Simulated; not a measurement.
**6 guesses for CaGe2N3 and where they end**

Theory: DFT PBE, scalar-relativistic, plane waves, PAW. Settings: cutoff 420 eV, Γ-centred meshes spaced at most about 0.3 Å⁻¹, and about 0.25 Å⁻¹ or finer for metals (2π included), Gaussian smearing. No spin polarisation in the final relaxations.

Each guess was relaxed in cell and atoms at zero pressure, within the symmetry of its start. These are static total energies at zero pressure. Coordination counts Ge or N atoms around Ca (for each partner element, those within 1.25 times its shortest distance or 1.15 times the sum of covalent radii, where it is the nearest in units of that sum or under 1.3; a plus sign parts groups by distance over the sum of covalent radii; the shortest distance is added where it exceeds 1.18 times the sum of covalent radii).

| guess | made from | start group | V start (Å³/atom) | end group | V end (Å³/atom) | coordination at the end | gap on mesh (eV) | E over the lowest end (meV/atom) |
| --- | --- | --- | --- | --- | --- | --- | --- | --- |
| 1 | PrB2Rh3 type | P6/mmm | 14.5 | P6/mmm | 12.1 | Ca 6+12 | 0 | 546 |
| 2 | CsAu3Se2 type | P-3m1 | 17.4 | P-3m1 | 18.3 | Ca 12 from 3.8 Å | 0 | 520 |
| 3 | LaNi3Rh2 type | Cmmm | 16.2 | Cmmm | 14.8 | Ca 2+8 | 0 | 847 |
| 4 | random cell | P6/mmm | 11.7 | ? | ? | ? | ? | ? |
| 5 | ErB2Rh3 type | C2/m | 14.8 | C2/m | 15.6 | Ca 10 | 0 | 305 |
| 6 | Sn3Te2Se type | P-3m1 | 15.7 | P-3m1 | 11.5 | Ca 12 | 0 | 0 |

Guess 4 as it starts:

```yaml
crystal:
  lattice:
    - [3.86918, 0.00000, 0.00000]
    - [-1.93459, 3.35081, 0.00000]
    - [0.00000, 0.00000, 5.40225]
  atoms:
    - { symbol: Ca, position: [0.00000, 0.00000, 0.50000] }
    - { symbol: Ge, position: [0.33333, 0.66667, 0.50000] }
    - { symbol: Ge, position: [0.66667, 0.33333, 0.50000] }
    - { symbol: N, position: [0.00000, 0.00000, 0.00000] }
    - { symbol: N, position: [0.33333, 0.66667, 0.00000] }
    - { symbol: N, position: [0.66667, 0.33333, 0.00000] }
```

**Question.** Fill in the missing row: what does this guess relax into, and where does it rank?

**Answer.** It ends in space group P6/mmm (No. 191), with a = 9.497 Å, c = 3.741 Å, 48.7 Å³/atom and no gap. It lies 1.33 eV/atom over the lowest end, above guess 3 and so the highest of the set. Counting Ge or N atoms around Ca, this end has Ca 2 and the lowest (guess 6) has Ca 12.

```cif
data_structure
_symmetry_space_group_name_H-M 'P 1'
_symmetry_Int_Tables_number 1
_cell_length_a 9.4971
_cell_length_b 9.4971
_cell_length_c 3.7406
_cell_angle_alpha 90.000
_cell_angle_beta 90.000
_cell_angle_gamma 120.000
_cell_volume 292.18
loop_
_atom_site_label
_atom_site_type_symbol
_atom_site_fract_x
_atom_site_fract_y
_atom_site_fract_z
_atom_site_occupancy
Ca1 Ca 0.00000 0.00000 0.50000 1
Ge1 Ge 0.33333 0.66667 0.50000 1
Ge2 Ge 0.66667 0.33333 0.50000 1
N1 N 0.00000 0.00000 0.00000 1
N2 N 0.33333 0.66667 0.00000 1
N3 N 0.66667 0.33333 0.00000 1
```

Energies over the elements count from the elements' standard structures at the same level (N₂ as a molecule), with no fitted energy shifts.

**Question.** Is the lowest end bound against the elements?

**Answer.** Too close to call: its formation energy is 0.00 eV/atom. The formation energy is too near zero to say whether this cell lies below the elements.

No dispersion correction is applied, so the spacing and binding between layers, chains or molecules are poorly described (P6/mmm at 48.7 Å³/atom), and this can change margins and order among such cells. In P-3m1 at 11.5 Å³/atom, C2/m, P-3m1 at 18.3 Å³/atom, P6/mmm at 12.1 Å³/atom, Cmmm and others an odd number of electrons in the primitive cell allows no gap without spin; a larger cell or a magnetic state could open one. Cells relaxed within their symmetry can be saddle points. A lower structure may well exist outside this small set. Some candidate types were left out of the draw beforehand, so a known form may be missing.

Time and hardware: 6 of the runs behind this (PBE cell relaxation; inputs of 6 atoms) took 55 s to 12 min of wall time each (median 1.7 min), on one thread of Arm Neoverse V1. Launch command: `dft run input.yaml --threads 1 --pin off --max-ram 2560MiB --backend cpu --events-out ev --progress --plain --runs-dir out`. The hosts were shared, and the program was a development build.
